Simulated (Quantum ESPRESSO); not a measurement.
# AlN(10-10), stepped through the number of layers, part 6 of 10

What law, if any, do the results for AlN(10-10) follow against the number of layers?

Quantum ESPRESSO 7.5; plane-wave DFT, PBE, GBRV ultrasoft pseudopotentials.

So far. Step 11 (Electrostatic potential, 2 layers): The slope in the vacuum is 0.100 eV/Å for an applied 0.10 V/Å, as it should be. Step 13 (Relaxing the ions, 3 layers): The relaxation lowers the energy by 90 meV an atom.

**15. Self-consistent run, 3 layers: field 0.1 V/Å**

m1.f1.in

```
&control
  prefix = 'm1.f1'
  outdir = './out'
  pseudo_dir = './pseudo'
  calculation = 'scf'
  tprnfor = .true.
  tefield = .true.
  dipfield = .true.
/
&system
  ibrav = 0
  nat = 12
  ntyp = 2
  ecutwfc = 40
  ecutrho = 200
  occupations = 'fixed'
  edir = 3
  emaxpos = 0.97
  eopreg = 0.04
  eamp = 0.00194469
  nbnd = 28
/
&electrons
  conv_thr = 1e-09
  mixing_beta = 0.4
  electron_maxstep = 120
  mixing_mode = 'plain'
  startingpot = 'file'
/
ATOMIC_SPECIES
  Al  26.9815  al_pbe_v1.uspp.F.UPF
  N   14.0070  n_pbe_v1.2.uspp.F.UPF
CELL_PARAMETERS angstrom
  3.13182983500000 0.00000000000000 0.00000000000000
  0.00000000000000 5.02319053700000 0.00000000000000
  0.00000000000000 0.00000000000000 22.33757631421616
ATOMIC_POSITIONS crystal
  Al  0.500000000000 0.524967610800 0.370569414800
  N   0.500000000000 0.875533738000 0.360498275200
  Al  0.000000000000 -0.006584430300 0.394594992900
  N   0.000000000000 0.373858729000 0.398399773800
  Al  0.000000000000 0.499191510000 0.482360874200
  N   0.000000000000 0.879032842500 0.479920425400
  Al  0.500000000000 -0.000808490000 0.517639125800
  N   0.500000000000 0.379032842500 0.520079574600
  Al  0.500000000000 0.493415569700 0.605405007100
  N   0.500000000000 0.873858729000 0.601600226200
  Al  0.000000000000 0.024967610800 0.629430585200
  N   0.000000000000 0.375533738000 0.639501724800
K_POINTS automatic
  6 4 1 0 0 0
```

Started as:

```bash
$ cp -r out/m1.f0.save out/m1.f1.save
$ OMP_NUM_THREADS=1 mpirun -n 4 pw.x -nk 2 -in m1.f1.in > m1.f1.out
```

Log:

```text
[banner, memory and clock lines left out]
Program PWSCF v.7.5 starts
[...]
number of electrons       =        48.00
     number of Kohn-Sham states=           28
     kinetic-energy cutoff     =      40.0000  Ry
     charge density cutoff     =     200.0000  Ry
[...]
number of k points=    14
[...]
Dense  grid:   113379 G-vectors     FFT dimensions: (  27,  45, 192)
[...]
The initial density is read from file :
[...]
negative rho (up, down):  7.825E-04 0.000E+00
[...]
Starting wfcs are   48 randomized atomic wfcs
[...]
negative rho (up, down):  7.810E-04 0.000E+00
[...]
estimated scf accuracy    <       0.00433317 Ry
[...]
negative rho (up, down):  7.813E-04 0.000E+00
[...]
estimated scf accuracy    <       0.00408142 Ry
[...]
negative rho (up, down):  7.813E-04 0.000E+00
[...]
estimated scf accuracy    <       0.00001589 Ry
[...]
negative rho (up, down):  7.814E-04 0.000E+00
[...]
estimated scf accuracy    <       0.00000816 Ry
[...]
negative rho (up, down):  7.816E-04 0.000E+00
[...]
estimated scf accuracy    <       0.00000080 Ry
[...]
negative rho (up, down):  7.816E-04 0.000E+00
[...]
estimated scf accuracy    <       0.00000054 Ry
[...]
negative rho (up, down):  7.817E-04 0.000E+00
[...]
estimated scf accuracy    <       0.00000005 Ry
[...]
negative rho (up, down):  7.817E-04 0.000E+00
[...]
estimated scf accuracy    <       0.00000001 Ry
[...]
negative rho (up, down):  7.817E-04 0.000E+00
[...]
estimated scf accuracy    <          2.8E-09 Ry
[...]
negative rho (up, down):  7.817E-04 0.000E+00
[...]
Computed dipole along edir(3) :
        Dipole                0.1193 Ry au,          0.3032 Debye
        Dipole field          0.0006 Ry au,
        E field amplitude [Ha a.u.]:  1.9447E-03
        Potential amp.        0.1064 Ry
        Total length         40.5234 bohr
[...]
highest occupied, lowest unoccupied level (ev):    -0.9197    1.5776
!    total energy              =    -162.00221206 Ry
     estimated scf accuracy    <          4.7E-10 Ry
[...]
one-electron contribution =   -1541.31122594 Ry
     hartree contribution      =     787.00084590 Ry
     xc contribution           =     -59.07479256 Ry
     ewald contribution        =     651.38334905 Ry
     electric field correction =      -0.00038851 Ry
     convergence has been achieved in  10 iterations
     negative rho (up, down):  7.817E-04 0.000E+00
[...]
Total force =     0.006079     Total SCF correction =     0.000054
[...]
```

Elapsed: 26 s, on 4 MPI ranks of Arm Neoverse V1, shared host; peak memory 0.46 GiB; 1.7 min of CPU time.

This step gave:

```
free energy                          : -2204.1524 eV
dipole along the normal              : 0.06312 e·Å
valence top, on the run's zero       : -0.9197 eV
conduction bottom, on the run's zero : 1.578 eV
gap by band count                    : 2.497 eV
```

**16. Relaxation with pw.x, 3 layers: field 0.1 V/Å**

m1.r1.in is the input of step 15 with these lines changed:

```diff
@@ -1,9 +1,11 @@
 &control
-  prefix = 'm1.f1'
+  prefix = 'm1.r1'
   outdir = './out'
   pseudo_dir = './pseudo'
-  calculation = 'scf'
-  tprnfor = .true.
+  nstep = 90
+  forc_conv_thr = 6e-05
+  calculation = 'relax'
   tefield = .true.
   dipfield = .true.
+  etot_conv_thr = 1e-07
 /
@@ -20,10 +22,9 @@
   eamp = 0.00194469
-  nbnd = 28
 /
 &electrons
-  conv_thr = 1e-09
+  conv_thr = 1e-10
   mixing_beta = 0.4
   electron_maxstep = 120
-  mixing_mode = 'plain'
-  startingpot = 'file'
+/
+&ions
 /
```

Started as:

```bash
$ OMP_NUM_THREADS=1 mpirun -n 4 pw.x -nk 2 -in m1.r1.in > m1.r1.out
```

Log:

```text
[banner, memory and clock lines left out]
Program PWSCF v.7.5 starts
[...]
number of electrons       =        48.00
     number of Kohn-Sham states=           24
     kinetic-energy cutoff     =      40.0000  Ry
     charge density cutoff     =     200.0000  Ry
[...]
number of k points=    14
[...]
Dense  grid:   113379 G-vectors     FFT dimensions: (  27,  45, 192)
[...]
negative rho (up, down):  2.838E-04 0.000E+00
[...]
Starting wfcs are   48 randomized atomic wfcs
[...]
negative rho (up, down):  3.101E-04 0.000E+00
[...]
estimated scf accuracy    <       4.41535246 Ry
[...]
negative rho (up, down):  4.631E-04 0.000E+00
[...]
estimated scf accuracy    <       0.15375356 Ry
[...]
negative rho (up, down):  5.848E-04 0.000E+00
[...]
estimated scf accuracy    <       0.05940252 Ry
[...]
negative rho (up, down):  6.802E-04 0.000E+00
[...]
estimated scf accuracy    <       0.01424858 Ry
[...]
negative rho (up, down):  7.359E-04 0.000E+00
[...]
estimated scf accuracy    <       0.00500212 Ry
[...]
negative rho (up, down):  7.503E-04 0.000E+00
[...]
estimated scf accuracy    <       0.00091007 Ry
[...]
negative rho (up, down):  7.605E-04 0.000E+00
[...]
estimated scf accuracy    <       0.00004246 Ry
[...]
negative rho (up, down):  7.697E-04 0.000E+00
[...]
estimated scf accuracy    <       0.00000928 Ry
[...]
negative rho (up, down):  7.743E-04 0.000E+00
[...]
estimated scf accuracy    <       0.00000829 Ry
[...]
negative rho (up, down):  7.769E-04 0.000E+00
[...]
estimated scf accuracy    <       0.00000102 Ry
[...]
negative rho (up, down):  7.789E-04 0.000E+00
[...]
estimated scf accuracy    <       0.00000098 Ry
[...]
negative rho (up, down):  7.801E-04 0.000E+00
[...]
estimated scf accuracy    <       0.00000039 Ry
[...]
negative rho (up, down):  7.807E-04 0.000E+00
[...]
estimated scf accuracy    <       0.00000002 Ry
[...]
negative rho (up, down):  7.811E-04 0.000E+00
[...]
estimated scf accuracy    <          2.0E-09 Ry
[...]
negative rho (up, down):  7.814E-04 0.000E+00
[...]
estimated scf accuracy    <          2.6E-10 Ry
[...]
negative rho (up, down):  7.815E-04 0.000E+00
[...]
estimated scf accuracy    <          1.8E-10 Ry
[...]
negative rho (up, down):  7.817E-04 0.000E+00
[...]
highest occupied level (ev):    -0.9196
!    total energy              =    -162.00221206 Ry
     estimated scf accuracy    <          6.4E-12 Ry
[...]
one-electron contribution =   -1541.31125084 Ry
     hartree contribution      =     787.00087073 Ry
     xc contribution           =     -59.07479225 Ry
     ewald contribution        =     651.38334905 Ry
     electric field correction =      -0.00038875 Ry
     convergence has been achieved in  17 iterations
     negative rho (up, down):  7.817E-04 0.000E+00
[...]
Total force =     0.006084     Total SCF correction =     0.000004
[...]
negative rho (up, down):  7.816E-04 0.000E+00
[...]
negative rho (up, down):  7.816E-04 0.000E+00
[...]
estimated scf accuracy    <       0.00003069 Ry
[...]
negative rho (up, down):  7.816E-04 0.000E+00
[...]
estimated scf accuracy    <       0.00001954 Ry
[...]
negative rho (up, down):  7.816E-04 0.000E+00
[...]
estimated scf accuracy    <       0.00000049 Ry
[...]
negative rho (up, down):  7.817E-04 0.000E+00
[...]
estimated scf accuracy    <       0.00000042 Ry
[...]
negative rho (up, down):  7.817E-04 0.000E+00
[...]
estimated scf accuracy    <       0.00000009 Ry
[...]
negative rho (up, down):  7.817E-04 0.000E+00
[...]
estimated scf accuracy    <          2.6E-09 Ry
[...]
negative rho (up, down):  7.817E-04 0.000E+00
[...]
estimated scf accuracy    <       0.00000001 Ry
[...]
negative rho (up, down):  7.817E-04 0.000E+00
[...]
estimated scf accuracy    <          1.4E-09 Ry
[...]
negative rho (up, down):  7.817E-04 0.000E+00
[...]
estimated scf accuracy    <          2.3E-10 Ry
[...]
negative rho (up, down):  7.817E-04 0.000E+00
[...]
estimated scf accuracy    <          2.4E-10 Ry
[...]
negative rho (up, down):  7.817E-04 0.000E+00
[...]
highest occupied level (ev):    -0.9273
!    total energy              =    -162.00223494 Ry
     estimated scf accuracy    <          2.3E-12 Ry
[...]
one-electron contribution =   -1541.31636545 Ry
     hartree contribution      =     787.00369470 Ry
     xc contribution           =     -59.07482228 Ry
     ewald contribution        =     651.38567131 Ry
     electric field correction =      -0.00041322 Ry
     convergence has been achieved in  11 iterations
     negative rho (up, down):  7.817E-04 0.000E+00
[...]
Total force =     0.001871     Total SCF correction =     0.000002
[...]
negative rho (up, down):  7.816E-04 0.000E+00
[...]
negative rho (up, down):  7.816E-04 0.000E+00
[...]
estimated scf accuracy    <       0.00000378 Ry
[...]
negative rho (up, down):  7.817E-04 0.000E+00
[...]
estimated scf accuracy    <       0.00000230 Ry
[...]
negative rho (up, down):  7.817E-04 0.000E+00
[...]
estimated scf accuracy    <       0.00000006 Ry
[...]
negative rho (up, down):  7.817E-04 0.000E+00
[...]
estimated scf accuracy    <       0.00000004 Ry
[...]
negative rho (up, down):  7.817E-04 0.000E+00
[...]
estimated scf accuracy    <          3.9E-09 Ry
[...]
negative rho (up, down):  7.817E-04 0.000E+00
[...]
estimated scf accuracy    <          7.9E-10 Ry
[...]
negative rho (up, down):  7.817E-04 0.000E+00
[...]
estimated scf accuracy    <          2.7E-09 Ry
[...]
negative rho (up, down):  7.817E-04 0.000E+00
[...]
estimated scf accuracy    <          1.9E-10 Ry
[...]
negative rho (up, down):  7.817E-04 0.000E+00
[...]
estimated scf accuracy    <          1.2E-10 Ry
[...]
negative rho (up, down):  7.817E-04 0.000E+00
[...]
estimated scf accuracy    <          5.6E-11 Ry
[...]
negative rho (up, down):  7.817E-04 0.000E+00
[...]
highest occupied level (ev):    -0.9288
!    total energy              =    -162.00223834 Ry
     estimated scf accuracy    <          3.2E-12 Ry
[...]
one-electron contribution =   -1541.32280181 Ry
     hartree contribution      =     787.00708592 Ry
     xc contribution           =     -59.07485248 Ry
     ewald contribution        =     651.38875218 Ry
     electric field correction =      -0.00042215 Ry
     convergence has been achieved in  11 iterations
     negative rho (up, down):  7.817E-04 0.000E+00
[...]
Total force =     0.001103     Total SCF correction =     0.000006
[...]
negative rho (up, down):  7.816E-04 0.000E+00
[...]
negative rho (up, down):  7.817E-04 0.000E+00
[...]
estimated scf accuracy    <       0.00000085 Ry
[...]
negative rho (up, down):  7.817E-04 0.000E+00
[...]
estimated scf accuracy    <       0.00000030 Ry
[...]
negative rho (up, down):  7.817E-04 0.000E+00
[...]
estimated scf accuracy    <       0.00000002 Ry
[...]
negative rho (up, down):  7.817E-04 0.000E+00
[...]
estimated scf accuracy    <          4.5E-09 Ry
[...]
negative rho (up, down):  7.817E-04 0.000E+00
[...]
estimated scf accuracy    <          6.4E-10 Ry
[...]
negative rho (up, down):  7.818E-04 0.000E+00
[...]
estimated scf accuracy    <          8.8E-11 Ry
[...]
negative rho (up, down):  7.818E-04 0.000E+00
[...]
estimated scf accuracy    <          1.2E-11 Ry
[...]
negative rho (up, down):  7.818E-04 0.000E+00
[...]
highest occupied level (ev):    -0.9290
!    total energy              =    -162.00223999 Ry
     estimated scf accuracy    <          6.0E-12 Ry
[...]
one-electron contribution =   -1541.33136787 Ry
     hartree contribution      =     787.01152333 Ry
     xc contribution           =     -59.07488757 Ry
     ewald contribution        =     651.39291827 Ry
     electric field correction =      -0.00042615 Ry
     convergence has been achieved in   8 iterations
     negative rho (up, down):  7.818E-04 0.000E+00
[...]
Total force =     0.000903     Total SCF correction =     0.000005
[...]
negative rho (up, down):  7.817E-04 0.000E+00
[...]
negative rho (up, down):  7.817E-04 0.000E+00
[...]
estimated scf accuracy    <       0.00000065 Ry
[...]
negative rho (up, down):  7.817E-04 0.000E+00
[...]
estimated scf accuracy    <       0.00000007 Ry
[...]
negative rho (up, down):  7.818E-04 0.000E+00
[...]
estimated scf accuracy    <          8.2E-09 Ry
[...]
negative rho (up, down):  7.818E-04 0.000E+00
[...]
estimated scf accuracy    <          1.8E-09 Ry
[...]
negative rho (up, down):  7.818E-04 0.000E+00
[...]
estimated scf accuracy    <          2.7E-10 Ry
[...]
negative rho (up, down):  7.818E-04 0.000E+00
[...]
estimated scf accuracy    <          3.7E-11 Ry
[...]
negative rho (up, down):  7.818E-04 0.000E+00
[...]
estimated scf accuracy    <          8.4E-12 Ry
[...]
negative rho (up, down):  7.818E-04 0.000E+00
[...]
highest occupied level (ev):    -0.9287
!    total energy              =    -162.00224118 Ry
     estimated scf accuracy    <          1.2E-12 Ry
[...]
one-electron contribution =   -1541.34423239 Ry
     hartree contribution      =     787.01812649 Ry
     xc contribution           =     -59.07493526 Ry
     ewald contribution        =     651.39922806 Ry
     electric field correction =      -0.00042808 Ry
     convergence has been achieved in   8 iterations
     negative rho (up, down):  7.818E-04 0.000E+00
[...]
Total force =     0.000662     Total SCF correction =     0.000001
[...]
negative rho (up, down):  7.818E-04 0.000E+00
[...]
negative rho (up, down):  7.818E-04 0.000E+00
[...]
estimated scf accuracy    <       0.00000036 Ry
[...]
negative rho (up, down):  7.818E-04 0.000E+00
[...]
estimated scf accuracy    <       0.00000009 Ry
[...]
negative rho (up, down):  7.818E-04 0.000E+00
[...]
estimated scf accuracy    <       0.00000001 Ry
[...]
negative rho (up, down):  7.818E-04 0.000E+00
[...]
estimated scf accuracy    <          2.1E-09 Ry
[...]
negative rho (up, down):  7.818E-04 0.000E+00
[...]
estimated scf accuracy    <          4.1E-10 Ry
[...]
negative rho (up, down):  7.818E-04 0.000E+00
[...]
estimated scf accuracy    <          6.8E-11 Ry
[...]
negative rho (up, down):  7.818E-04 0.000E+00
[...]
estimated scf accuracy    <          1.0E-11 Ry
[...]
negative rho (up, down):  7.818E-04 0.000E+00
[...]
highest occupied level (ev):    -0.9282
!    total energy              =    -162.00224169 Ry
     estimated scf accuracy    <          5.6E-12 Ry
[...]
one-electron contribution =   -1541.35522614 Ry
     hartree contribution      =     787.02373402 Ry
     xc contribution           =     -59.07497336 Ry
     ewald contribution        =     651.40465174 Ry
     electric field correction =      -0.00042796 Ry
     convergence has been achieved in   8 iterations
     negative rho (up, down):  7.818E-04 0.000E+00
[...]
Total force =     0.000442     Total SCF correction =     0.000005
[...]
negative rho (up, down):  7.818E-04 0.000E+00
[...]
negative rho (up, down):  7.818E-04 0.000E+00
[...]
estimated scf accuracy    <       0.00000020 Ry
[...]
negative rho (up, down):  7.818E-04 0.000E+00
[...]
estimated scf accuracy    <       0.00000006 Ry
[...]
negative rho (up, down):  7.818E-04 0.000E+00
[...]
estimated scf accuracy    <          6.2E-09 Ry
[...]
negative rho (up, down):  7.818E-04 0.000E+00
[...]
estimated scf accuracy    <          1.3E-09 Ry
[...]
negative rho (up, down):  7.818E-04 0.000E+00
[...]
estimated scf accuracy    <          1.7E-10 Ry
[...]
negative rho (up, down):  7.818E-04 0.000E+00
[...]
estimated scf accuracy    <          3.5E-11 Ry
[...]
negative rho (up, down):  7.818E-04 0.000E+00
[...]
estimated scf accuracy    <          4.1E-12 Ry
[...]
negative rho (up, down):  7.818E-04 0.000E+00
[...]
highest occupied level (ev):    -0.9279
!    total energy              =    -162.00224194 Ry
     estimated scf accuracy    <          1.9E-12 Ry
[...]
one-electron contribution =   -1541.36510493 Ry
     hartree contribution      =     787.02874904 Ry
     xc contribution           =     -59.07500555 Ry
     ewald contribution        =     651.40954703 Ry
     electric field correction =      -0.00042753 Ry
     convergence has been achieved in   8 iterations
     negative rho (up, down):  7.818E-04 0.000E+00
[...]
Total force =     0.000269     Total SCF correction =     0.000003
[...]
negative rho (up, down):  7.818E-04 0.000E+00
[...]
negative rho (up, down):  7.818E-04 0.000E+00
[...]
estimated scf accuracy    <       0.00000004 Ry
[...]
negative rho (up, down):  7.818E-04 0.000E+00
[...]
estimated scf accuracy    <          5.5E-09 Ry
[...]
negative rho (up, down):  7.818E-04 0.000E+00
[...]
estimated scf accuracy    <          1.1E-09 Ry
[...]
negative rho (up, down):  7.818E-04 0.000E+00
[...]
estimated scf accuracy    <          1.8E-10 Ry
[...]
negative rho (up, down):  7.818E-04 0.000E+00
[...]
estimated scf accuracy    <          3.7E-11 Ry
[...]
negative rho (up, down):  7.818E-04 0.000E+00
[...]
estimated scf accuracy    <          5.3E-12 Ry
[...]
negative rho (up, down):  7.818E-04 0.000E+00
[...]
Computed dipole along edir(3) :
        Dipole                0.1346 Ry au,          0.3421 Debye
        Dipole field          0.0007 Ry au,
        E field amplitude [Ha a.u.]:  1.9447E-03
        Potential amp.        0.0998 Ry
        Total length         40.5234 bohr
[...]
highest occupied level (ev):    -0.9278
!    total energy              =    -162.00224202 Ry
     estimated scf accuracy    <          1.0E-12 Ry
[...]
one-electron contribution =   -1541.37195532 Ry
     hartree contribution      =     787.03222108 Ry
     xc contribution           =     -59.07502643 Ry
     ewald contribution        =     651.41294610 Ry
     electric field correction =      -0.00042745 Ry
     convergence has been achieved in   7 iterations
     negative rho (up, down):  7.818E-04 0.000E+00
[...]
Total force =     0.000171     Total
```

Wall time 2.8 min (4 MPI ranks); peak memory 0.46 GiB.

No atom moved by 0.005 Å in the relaxation.

This step gave:

```
free energy                    : -2204.1528 eV
dipole along the normal        : 0.07124 e·Å
valence top, on the run's zero : -0.9279 eV
```

[end of part 6 of 10]

[Logs are printed without paths, hosts, clocks, repeated set-up lines and the standing remarks that a program may print on its own settings, such as how far it seeks lower states.]

[Hosts, paths, dates, database ids (printed as entryN), source tags and the programs' standing remarks are cut or masked in the printed files.]

[Maps of the electrostatic potential energy from the unnamed code leave out the sawtooth potential of an applied field or a dipole correction, so their vacuum need not be flat; planar profiles and work functions include it.]
